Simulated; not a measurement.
Theory: DFT PBE, scalar-relativistic, plane waves, PAW. All cells share a 420 eV cutoff and Γ-centred k meshes spaced about 0.3 Å⁻¹ or finer (0.25 for metals, 2π included). No spin polarisation.

These are static total energies at zero pressure.

Compare these two cells of Be₂S₃, each relaxed at this level.

A.

Space group Cc (No. 9). a = 12.426 Å, b = 5.525 Å, c = 6.865 Å, α = 90.00°, β = 115.72°, γ = 90.00°
```tsv
atom	site	symmetry	x	y	z
Be	4a	1	0.5172	0.0486	0.5423
Be	4a	1	0.7778	0.0413	0.9895
S	4a	1	0.6916	0.9518	0.6782
S	4a	1	0.9148	0.4945	0.7155
S	4a	1	0.9548	0.8533	0.6513
```

B.

Space group C2/m (No. 12). a = 6.127 Å, b = 3.428 Å, c = 17.937 Å, α = 90.00°, β = 96.86°, γ = 90.00°
```
atom  site  symmetry       x       y       z
  Be    4i         m  0.6703  0.0000  0.1506
  Be    4i         m  0.1821  0.0000  0.5447
   S    4i         m  0.8520  0.5000  0.1779
   S    4i         m  0.1368  0.0000  0.4215
   S    4i         m  0.7923  0.0000  0.0397
```

Problem. Which is lower in energy, and by how much?

Solution. B is lower, by 28 meV/atom. A has space group Cc (No. 9), 21.2 Å³/atom and a gap of 2.11 eV on its mesh; B has space group C2/m (No. 12), 18.7 Å³/atom and a gap of 0.53 eV. Counting S atoms around Be (those within 1.25 times the shortest such distance or 1.15 times the sum of covalent radii; a slash parts the counts of unlike sites), A has Be 3/4 and B has Be 4. A holds S–S pairs (shortest 2.14 Å); B holds S–S chains (shortest 2.25 Å). In A, Be on its first site has 4 S at 2.03–2.12 Å; around Be on its second site lie 3 S at 1.99–2.07 Å; around S on its first site lie 3 Be at 1.99–2.03 Å; 2 more sites not described. In B, Be on its first site is surrounded by 3 S at 2.07 Å and 1 S at 2.21 Å; Be on its second site is surrounded by 4 S at 2.09–2.19 Å and 3 Be at 2.55–2.59 Å; around S on its first site lie 3 Be at 2.07 Å; 2 more sites not described. Both come from trial cells of a structure search, whose lowest cell (C2, 16.0 Å³/atom) lies 15 meV/atom below the lower of the two.

No dispersion correction is applied, so the spacing and binding between layers, chains or molecules are poorly described (C2/m), and this can change margins and order among such cells. Kohn–Sham gaps at this level usually fall short of measured ones. With atoms moved at random, B came back. A had no clear such test and can be a saddle point. Some candidate types were left out of the draw beforehand, so a known form may be missing.

The two cells distribute the same sulfur charge differently. A reads as Be²⁺ with sulfide and disulfide ions, whereas B is closer to BeS layers plus formally neutral sulfur chains, so both are electron-precise and a gap is expected in each. The single longer Be–S contact of 2.21 Å in B fits a chain lone pair donating to Be. B's advantage probably comes from completing fourfold coordination at every Be, which relieves the electron deficiency of the three-coordinate site in A and outweighs the cost of stretched S–S links.

Those links, at 2.25 Å, are weak for single bonds. The coordinates make the chain a planar zigzag, unlike the twisted chains of elemental sulfur, which increases repulsion between neighbouring lone pairs. Mixing of lone-pair and S–S antibonding states along the chain probably also narrows B's gap. The preference for B is only relative, since a lower cell was found, and neither structure is tested against separation into BeS and sulfur.

Cost: 3 of the runs behind this (PBE cell relaxation; inputs of 5 to 10 atoms) took 34 s to 6.7 min of wall time each, on one thread of Intel Xeon Platinum 8488C (Sapphire Rapids). Launch command: `dft run input.yaml --threads 1 --pin off --max-ram 2560MiB --backend cpu --events-out ev --progress --plain --runs-dir out`. The hosts were shared, so the times are rough. The program was a development build.
